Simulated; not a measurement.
**Calculated 57Fe Mössbauer parameters for FeBiO3 under strain**

Cell: a diffraction structure from the COD, relaxed with PBE at fixed cell and then changed (z compressed by 2 %, ions relaxed).

```cif
data_structure
_symmetry_space_group_name_H-M 'P 1'
_symmetry_Int_Tables_number 1
_cell_length_a 5.5769
_cell_length_b 5.5770
_cell_length_c 5.5534
_cell_angle_alpha 120.134
_cell_angle_beta 90.001
_cell_angle_gamma 119.998
_cell_volume 121.89
loop_
_atom_site_label
_atom_site_type_symbol
_atom_site_fract_x
_atom_site_fract_y
_atom_site_fract_z
_atom_site_occupancy
Fe1 Fe 0.68942 0.81834 0.78982 1
Fe2 Fe 0.18943 0.81834 0.28982 1
Bi3 Bi 0.91817 0.27581 0.47604 1
Bi4 Bi 0.41815 0.27581 0.97604 1
O5 O 0.97660 0.79248 0.59990 1
O6 O 0.52541 0.94147 0.59986 1
O7 O 0.47656 0.94147 0.09986 1
O8 O 0.37638 0.34130 0.59985 1
O9 O 0.02541 0.34129 0.09986 1
O10 O 0.87638 0.79247 0.09990 1
```

Atoms are numbered from 1 in the order listed; like atoms form one site, named after its first atom.

Computed with an electronic-structure code: DFT, PBE, plane waves and PAW, scalar-relativistic, collinear spin, 420 eV cutoff, Γ-centred 7×8×7 k-points, Fermi–Dirac smearing 0.02 eV. Start moments as typed (μB): 5 on each Fe, none on the rest. The program fits them to the shells of the files, so those used differ somewhat.

Isomer shifts (against α-Fe) follow from the electron density at the nucleus, δ = α(ρ − ρ₀), with α = -0.366 mm s⁻¹ a₀³ and ρ₀ = 14904.00 a₀⁻³ from a line fitted to 10 measured compounds at this level of theory (rms miss 0.11 mm/s). ΔE_Q = ½eQV_zz(1 + η²/3)^½ with Q = 0.160 b for the 14.4 keV state. B_c is the Fermi-contact field along the atom's own moment; orbital and dipolar fields are not included.

Q: Give the isomer shift and quadrupole splitting and contact field of each Fe site.

A: 

```
site  atoms         first shell  ρ − ρ₀ (a₀⁻³)  δ (mm/s)  ΔE_Q (mm/s)     η  |m| (μB)  B_c (T)
  Fe   1, 2  6 O at 1.94–2.12 Å          -1.52      0.56         0.46  0.00      3.44    -33.7
```



The moments were started parallel, and the run ended with some of them reversed. With these PAW files V_zz is typically within 2 to 3 % of all-electron values, but misses above 10 % occur on Fe. The magnetic order is the one that the run reached from its start moments, not necessarily the measured one. Semilocal functionals underestimate the core's spin polarisation, so contact fields of ionic iron come out too small in magnitude.

The relaxation (5 steps) took 6.4 min of wall time (24 min of CPU time) and 3.2 GiB at its peak, on 4 threads of Intel Xeon Platinum 8488C (Sapphire Rapids) (x86_64; 8 cores open to the job, memory cap 8.0 GiB, no GPU), a shared host with a load of 0.6 a core.
